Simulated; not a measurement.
# CrSi6Mo2: stable or not

It was reached by relaxing an invented guess, and it needn't be the stable form of this composition.

Level of theory: DFT PBE, scalar-relativistic, plane waves, PAW. Settings of the last relaxation (9-atom cell): 420 eV, 10×10×6 k points, Gaussian smearing of 0.01 eV, no spin polarisation.

```cif
data_structure
_symmetry_space_group_name_H-M 'C222'
_symmetry_Int_Tables_number 21
_cell_length_a 4.5385
_cell_length_b 7.9318
_cell_length_c 6.5243
_cell_angle_alpha 90.000
_cell_angle_beta 90.000
_cell_angle_gamma 90.000
_cell_volume 234.86
loop_
_atom_site_label
_atom_site_type_symbol
_atom_site_symmetry_multiplicity
_atom_site_Wyckoff_symbol
_atom_site_fract_x
_atom_site_fract_y
_atom_site_fract_z
_atom_site_occupancy
Cr1 Cr 2 b 0.50000 0.00000 0.00000 1
Si1 Si 4 g 0.50000 0.33780 0.00000 1
Si2 Si 8 l 0.75021 0.41917 0.67225 1
Mo1 Mo 4 k 0.75000 0.25000 0.33173 1
```

Energies over the elements count from the elements' standard structures at the same level, with no fitted energy shifts.

Task: These tests were run: energy against the elements; random kick, then relaxation without symmetry; phonons on a 2×2×1 q mesh; elastic tensor. What do they show?

Result:

| test | result |
| --- | --- |
| energy against the elements | −0.412 eV/atom |
| random kick, then relaxation without symmetry | returns |
| phonons on a 2×2×1 q mesh | no imaginary mode on the mesh |
| elastic tensor | least eigenvalue 142 GPa |

It fails none of these tests. Other phases of the system weren't compared here, so this isn't yet thermodynamic stability.

Trial moments died out on the coarse mesh, so the last step has no spin; another magnetic start might hold. The kick test ran on a coarse mesh. The run for the phonons used a 10×10×6 k mesh. The run for the elastic tensor used a 10×10×6 k mesh.

Wall-clock times, where recorded: PBE single point (9 atoms), 32 s; PBE cell relaxation (2 runs, 9 atoms), 74 s to 1.7 min each; PBE phonon run, 23 min; PBE elastic-constant run (9 atoms), 28 min. They ran on 4 threads of Arm Neoverse V1. Launch command: `dft run input.yaml --threads 4 --pin off --max-ram 8192MiB --backend cpu --events-out ev --progress --plain --runs-dir out`. The times give a sense of scale, and aren't a controlled comparison. The hosts were shared, and the program was a development build.
